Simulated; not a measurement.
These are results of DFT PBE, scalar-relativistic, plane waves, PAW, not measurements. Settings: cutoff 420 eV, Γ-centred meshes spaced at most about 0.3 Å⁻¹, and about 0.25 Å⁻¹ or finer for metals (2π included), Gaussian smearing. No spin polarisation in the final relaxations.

All energies are static (0 K, no zero-point motion).

Compare these two cells of NiP, each relaxed at this level.

A.

```yaml
crystal:
  lattice:
    - [5.12094, 0.00000, 0.00000]
    - [-2.56047, 4.43487, 0.00000]
    - [0.00000, 0.00000, 3.47722]
  atoms:
    - { symbol: Ni, position: [0.50000, 0.00000, 0.00000] }
    - { symbol: Ni, position: [0.50000, 0.50000, 0.00000] }
    - { symbol: Ni, position: [0.00000, 0.50000, 0.00000] }
    - { symbol: P, position: [0.33333, 0.66667, 0.50000] }
    - { symbol: P, position: [0.66667, 0.33333, 0.50000] }
    - { symbol: P, position: [0.00000, 0.00000, 0.00000] }
```

B.

```yaml
crystal:
  lattice:
    - [3.46684, 0.00000, 0.00000]
    - [-1.73342, 3.00237, 0.00000]
    - [0.00000, 0.00000, 2.50282]
  atoms:
    - { symbol: Ni, position: [0.00000, 0.00000, 0.00000] }
    - { symbol: P, position: [0.33333, 0.66667, 0.50000] }
```

Question: Which form is favoured at zero pressure, and by what margin per atom?

Answer: B is lower, by 103 meV/atom. A has the CoSn type, space group P6/mmm (No. 191), 13.2 Å³/atom and no gap on its mesh; B has space group P-6m2 (No. 187), 13.0 Å³/atom and no gap. Counting P atoms around Ni (those within 1.25 times the shortest such distance or 1.15 times the sum of covalent radii; a plus sign parts nearer from farther groups), A has Ni 4+2 and B has Ni 6. Both come from invented guesses. The part of the Crystallography Open Database at hand lists NiP in space groups No. 36, 61; no cell shown has one of them.

Trial moments died out on the coarse mesh in P6/mmm and P-6m2; another magnetic start might hold. With atoms moved at random, P-6m2 came back. Other cells relaxed within their symmetry can be saddle points.

Wall-clock times with 2 to 6 atoms in the input, where recorded: PBE single point (2 runs), 4.8 to 17 s each; PBE cell relaxation (2 runs), 89 s to 1.7 min each. They ran on one thread of Arm Neoverse V1. Launch command: `dft run input.yaml --threads 1 --pin off --max-ram 2560MiB --backend cpu --events-out ev --progress --plain --runs-dir out`. The times give a sense of scale, and aren't a controlled comparison. The hosts were shared, so the times are rough. The program was a development build.
